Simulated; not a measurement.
Computed with an electronic-structure code, DFT PBE, scalar-relativistic, plane waves, PAW. Cutoff 420 eV, Γ-centred meshes of about 0.25 Å⁻¹ or finer for metals and 0.3 Å⁻¹ for insulators (2π included), Gaussian smearing. Collinear spin where magnetic atoms keep a moment.

Relaxed structures of NiGe₃, with energies over the first row. Coordination counts Ge atoms around Ni (those within 1.25 times the shortest such distance or 1.15 times the sum of covalent radii; a plus sign parts nearer from farther groups).

```csv
#,form,sites,V (Å³/atom),coordination,ΔE (meV/atom),moments
1,P4/mmm,"Ni 1b; Ge 2h, 1c",17.2,Ni 8,0,no moments
2,P4/mmm,"Ni 1d; Ge 2g, 1c",16.3,Ni 8,80,no moments
3,P6_3/mmc,"Ni 2a; Ge 4f, 2d",16.6,Ni 6,89,no moments
4,P-6m2,"Ni 1e; Ge 1f, 2h",16.9,Ni 6,131,no moments
```

A further structure, relaxed alike (no moments):

```
CELL_PARAMETERS angstrom
6.16739 0.00000 0.00000
0.00000 6.16739 0.00000
0.00000 0.00000 7.52571
ATOMIC_POSITIONS crystal
Ni 0.15871 0.84129 0.50000
Ni 0.84129 0.15871 0.50000
Ni 0.34129 0.34129 0.00000
Ni 0.65871 0.65871 0.00000
Ge 0.00000 0.50000 0.50000
Ge 0.50000 0.00000 0.50000
Ge 0.33956 0.66044 0.23501
Ge 0.33956 0.66044 0.76499
Ge 0.66044 0.33956 0.76499
Ge 0.66044 0.33956 0.23501
Ge 0.00000 0.50000 0.00000
Ge 0.50000 0.00000 0.00000
Ge 0.83956 0.83956 0.26499
Ge 0.83956 0.83956 0.73501
Ge 0.16044 0.16044 0.26499
Ge 0.16044 0.16044 0.73501
```

Question: Place it among the others.

Answer: It is the highest, 145 meV/atom above row 1, with space group P4_2/mnm (No. 136) and 17.9 Å³/atom. Counting Ge atoms around Ni, this cell has Ni 2+6 and row 1 has Ni 8. Ni is surrounded by 2 Ge at 2.32 Å, 6 Ge at 2.54–2.65 Å and 1 Ni at 2.77 Å; Ge on a site of symmetry 2/m has 2 Ni at 2.32 Å and 8 Ge at 2.91–3.06 Å; Ge on a site of symmetry m is surrounded by 3 Ni at 2.54–2.65 Å and 5 Ge at 2.80–3.06 Å.

For metals, differences of a few meV/atom aren't resolved. Trial moments fell under 0.15 μB along the way in P4/mmm, P6_3/mmc, P-6m2 and P4_2/mnm; another start might hold them. With atoms moved at random, row 1 and row 3 came back. Row 2, row 4 and the further cell had no clear such test and can be saddle points.

Wall time of the runs, where recorded: PBE cell relaxation (10 runs, 4 to 16 atoms), 41 s to 7.8 min each on one thread; PBE phonon run, 11 min on 3 threads. They ran on Intel Xeon Platinum 8259CL (Skylake/Cascade Lake). Launch command of the longest: `dft run input.yaml --threads 3 --pin off --max-ram 7680MiB --backend cpu --events-out ev --progress --plain --runs-dir out`. This isn't a like-for-like benchmark. The hosts were shared, so the times are rough. The program was a development build.
